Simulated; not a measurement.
**K started on a Sr site in cubic perovskite SrZrO3, 40 atoms, charge −1**

All numbers come from an electronic-structure code (PAW, plane waves, no spin–orbit coupling) at the single k point (¼, ¼, ¼) without its symmetry partners. The atoms were relaxed with PBEsol in a fixed cell; other functionals are single points on those atoms unless said otherwise. The valence top and gap of the host come from its small cell on a dense mesh, with the band extrema sought between the mesh points, lined up by the mean potential, PBEsol gap 3.31 eV, HSE06 (atoms relaxed with HSE06) gap 4.90 eV. The charge correction uses an assumed dielectric constant of 30.

Cell: a = 8.260 Å, b = 8.260 Å, c = 8.260 Å, α = 90.00°, β = 90.00°, γ = 90.00°.

Nearest atoms after relaxation, from the placed atom (for vacancies from the middle of the vacant sites): O at 2.67 Å, O at 2.69 Å, O at 2.69 Å, O at 2.89 Å, O at 2.97 Å, O at 2.97 Å, O at 3.01 Å, O at 3.01 Å.

Chemical potentials μ are those of reference phases of the elements at zero temperature by the same functional (the usual solids, diamond for C, grey Sn, and the molecules H2, N2, O2, F2, Cl2, Br2 and S8).

```csv
functional,E(defect) − E(host) − Σ nμ + q·E_VBM (eV),monopole (eV),alignment (eV),formation energy at E_F = VBM (eV),moment (μB),"wall time, shared host"
PBEsol,1.87,0.08,0.28,2.23,0 (no spin),4.3 s on NVIDIA GB200 (relaxation)
HSE06 (atoms relaxed with HSE06),3.17,0.08,0.27,3.52,0 (no spin),11 s on NVIDIA GB200 (relaxation)
```

(1) How does the monopole term follow by hand for this cubic cell?

All elements are taken at their own reference at once; growth conditions shift these energies, within the limits that competing phases set.

The ideal cubic host may itself distort, and that gain is in these energies.

One k point and a cell of this size can leave errors of several tenths of an eV in such numbers.

Results:

(1) q²·α·e²/(4πε₀)/(2εL) with the Madelung constant α = 2.837 and e²/4πε₀ = 14.40 eV·Å: 1 × 2.837 × 14.40 / (2 × 30 × 8.260) = 0.08 eV.
